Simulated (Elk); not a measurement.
## Turning relativity up and down in Pt (fcc type)

```xyz
1
Lattice="0.0000 1.9857 1.9857 1.9857 0.0000 1.9857 1.9857 1.9857 0.0000" Properties=species:S:1:pos:R:3 pbc="T T T"
Pt    0.0000    0.0000    0.0000
```

The cell is held at a set volume and isn't relaxed, so it needn't be at zero pressure.

Computed with Elk 11.2.3 (with local patches); functional PBE, scalar-relativistic. Settings: a Γ-centred 19×19×19 k mesh, Fermi–Dirac smearing of 0.082 eV, R·Kmax = 7.5, lmax = 8, sphere radii Pt 2.45 bohr, no spin polarisation. Methods: all-electron APW+lo with Dirac cores.

Spin–orbit coupling is left out of the bands (the Dirac cores keep it), which matters for the heavy atoms. Elk's basis wasn't converged run by run.

The speed of light is multiplied by the factor in the first column at a fixed cell: 100 is the non-relativistic limit, and factors under 1 make relativity stronger than in nature. Core levels are depths below the Fermi level (valence top where gapped). The bcc partner has the same volume and radius and a 17×17×17 mesh; energies are extrapolated to zero smearing.

```json
{"c/c0": "0.85", "Pt 5s (eV)": "111.0", "Pt 4p splitting (eV)": "140.99", "E(fcc) − E(bcc) (meV/atom)": "-94.1", "sphere electrons − Z, Pt": "?"}
{"c/c0": "1", "Pt 5s (eV)": "98.4", "Pt 4p splitting (eV)": "90.54", "E(fcc) − E(bcc) (meV/atom)": "-97.1", "sphere electrons − Z, Pt": "-1.730"}
{"c/c0": "2", "Pt 5s (eV)": "80.1", "Pt 4p splitting (eV)": "18.58", "E(fcc) − E(bcc) (meV/atom)": "-60.3", "sphere electrons − Z, Pt": "-1.639"}
{"c/c0": "3", "Pt 5s (eV)": "77.4", "Pt 4p splitting (eV)": "7.99", "E(fcc) − E(bcc) (meV/atom)": "-56.9", "sphere electrons − Z, Pt": "-1.619"}
{"c/c0": "100", "Pt 5s (eV)": "75.3", "Pt 4p splitting (eV)": "0.01", "E(fcc) − E(bcc) (meV/atom)": "-54.8", "sphere electrons − Z, Pt": "-1.603"}
```

(1) What belongs in the row "0.85", column "sphere electrons − Z, Pt"?

(2) How does the Pt 4p splitting scale with c?

## Answers

(1) -1.762.

(2) From c/c0 = 0.85 to 3 it falls from 140.99 to 7.99 eV, a power of c^-2.28. First-order theory gives c^−2; the excess comes from higher orders in (Z/c)², which pull the p1/2 state in.

Timing: 10 timed runs behind this took 28 to 46 s of wall time each (median 37 s), on one thread of Arm Neoverse V2. Launch command: `OMP_NUM_THREADS=1 elk`. The hosts were shared with other jobs, which can slow a run.
